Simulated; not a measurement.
The calculation used an electronic-structure code, DFT PBE, scalar-relativistic, plane waves, PAW, and for the lanthanide a 4f-in-core norm-conserving potential. All cells share a 690 eV cutoff and Γ-centred k meshes spaced at most about 0.3 Å⁻¹ (about 0.25 or finer for metals, 2π included). No spin polarisation.

Each guess is relaxed in cell and atoms at zero pressure, on a coarse mesh first where it starts far from rest and then on a converged one. The steps can't lower the symmetry of the start, but it can rise. Energies are static (0 K, no zero-point motion).

Two unrelaxed guesses for HoGe4Bi:

A.

```yaml
crystal:
  lattice:
    - [2.88122, -3.41698, 0.00000]
    - [2.88122, 3.41698, 0.00000]
    - [0.00000, 0.00000, 5.83157]
  atoms:
    - { symbol: Ho, position: [0.00000, 0.00000, 0.00000] }
    - { symbol: Ge, position: [0.60103, 0.39897, 0.00000] }
    - { symbol: Ge, position: [0.10263, 0.89737, 0.50000] }
    - { symbol: Ge, position: [0.89737, 0.10263, 0.50000] }
    - { symbol: Ge, position: [0.39897, 0.60103, 0.00000] }
    - { symbol: Bi, position: [0.50000, 0.50000, 0.50000] }
```

B.

```yaml
crystal:
  lattice:
    - [0.00000, 3.95350, 3.95350]
    - [3.95350, 0.00000, 3.95350]
    - [3.95350, 3.95350, 0.00000]
  atoms:
    - { symbol: Ho, position: [0.25000, 0.25000, 0.25000] }
    - { symbol: Ge, position: [0.62532, 0.62532, 0.62532] }
    - { symbol: Ge, position: [0.62532, 0.62532, 0.12405] }
    - { symbol: Ge, position: [0.62532, 0.12405, 0.62532] }
    - { symbol: Ge, position: [0.12405, 0.62532, 0.62532] }
    - { symbol: Bi, position: [0.00000, 0.00000, 0.00000] }
```

Task: Do they relax into the same structure? If not, which is lower?

Result: No. A ends lower, by 14 meV/atom. A: Cmmm at 19.1 Å³/atom → Cmmm at 22.1 Å³/atom; B: F-43m at 20.6 Å³/atom → F-43m at 21.7 Å³/atom. Counting Ge atoms around Bi and Ho (those within 1.25 times the shortest such distance or 1.15 times the sum of covalent radii, 1.27 where that leaves under three; the shortest distance is added where it exceeds 1.18 times the sum of covalent radii), the end of A has Ho 10, Bi 10 and the end of B has Ho 12, Bi 12 from 3.3 Å. End of A. Conventional cell: a = 4.968 Å, b = 10.375 Å, c = 5.142 Å. Ho has 10 Ge at 3.08–3.25 Å and 4 Bi at 3.58 Å; Ge on its first site is surrounded by 4 Ge at 2.67–2.82 Å, 3 Ho at 3.08–3.25 Å and 2 Bi at 3.32 Å; around Bi lie 10 Ge at 3.14–3.32 Å and 4 Ho at 3.58 Å; 1 more site not described. End of B. Conventional cell: a = 8.049 Å. Ho is surrounded by 12 Ge at 3.34 Å and 4 Bi at 3.49 Å; Ge has 6 Ge at 2.84–2.85 Å, 3 Bi at 3.34 Å and 3 Ho at 3.34 Å; Bi is surrounded by 12 Ge at 3.34 Å and 4 Ho at 3.49 Å.

Ends held by symmetry can be saddle points. For metals, differences of a few meV/atom aren't resolved. These runs have no spin–orbit coupling, which can matter for Bi.

The lanthanide is trivalent by construction, without f bands, f moments or other valences.
